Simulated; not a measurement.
Theory: DFT PBE, scalar-relativistic, plane waves, PAW. All cells share a 420 eV cutoff and Γ-centred k meshes spaced at most about 0.3 Å⁻¹ (2π included). No spin polarisation.

These are static total energies at zero pressure.

Two relaxed structures of La2SnO4:

A.

```yaml
crystal:
  lattice:
    - [-2.04609, 2.04609, 7.28906]
    - [2.04609, -2.04609, 7.28906]
    - [2.04609, 2.04609, -7.28906]
  atoms:
    - { symbol: La, position: [0.36492, 0.36492, 0.00000] }
    - { symbol: La, position: [0.69182, 0.69182, 0.00000] }
    - { symbol: Sn, position: [0.03000, 0.03000, 0.00000] }
    - { symbol: O, position: [0.97112, 0.47112, 0.50000] }
    - { symbol: O, position: [0.47112, 0.97112, 0.50000] }
    - { symbol: O, position: [0.26551, 0.76551, 0.50000] }
    - { symbol: O, position: [0.76551, 0.26551, 0.50000] }
```

B.

```yaml
crystal:
  lattice:
    - [3.95787, 0.00000, 0.00000]
    - [1.97085, 3.44920, 0.00000]
    - [0.02649, 0.23422, 9.43057]
  atoms:
    - { symbol: La, position: [0.89402, 0.77879, 0.66605] }
    - { symbol: La, position: [0.21621, 0.14050, 0.33666] }
    - { symbol: Sn, position: [0.70422, 0.17264, 0.00279] }
    - { symbol: O, position: [0.88480, 0.80108, 0.40594] }
    - { symbol: O, position: [0.22152, 0.12607, 0.59253] }
    - { symbol: O, position: [0.53752, 0.49755, 0.18087] }
    - { symbol: O, position: [0.54171, 0.48338, 0.81517] }
```

Question: Which form is favoured at zero pressure, and by what margin per atom?

Answer: A is lower, by 11 meV/atom. A has space group I4mm (No. 107), 17.4 Å³/atom and a gap of 1.78 eV on its mesh; B has space group P1 (No. 1), 18.4 Å³/atom and a gap of 0.99 eV. Counting O atoms around La and Sn (those within 1.25 times the shortest such distance or 1.15 times the sum of covalent radii, 1.27 where that leaves under three; a plus sign parts nearer from farther groups; a slash parts the counts of unlike sites), A has La 4/8, Sn 4 and B has La 4+3/7, Sn 2. The denser one is the lower, and pressure would at first widen the difference. Origin: A, invented; B, invented, then shaken at random and relaxed again.

Kohn–Sham gaps at this level usually fall short of measured ones. Cells relaxed within their symmetry can be saddle points.
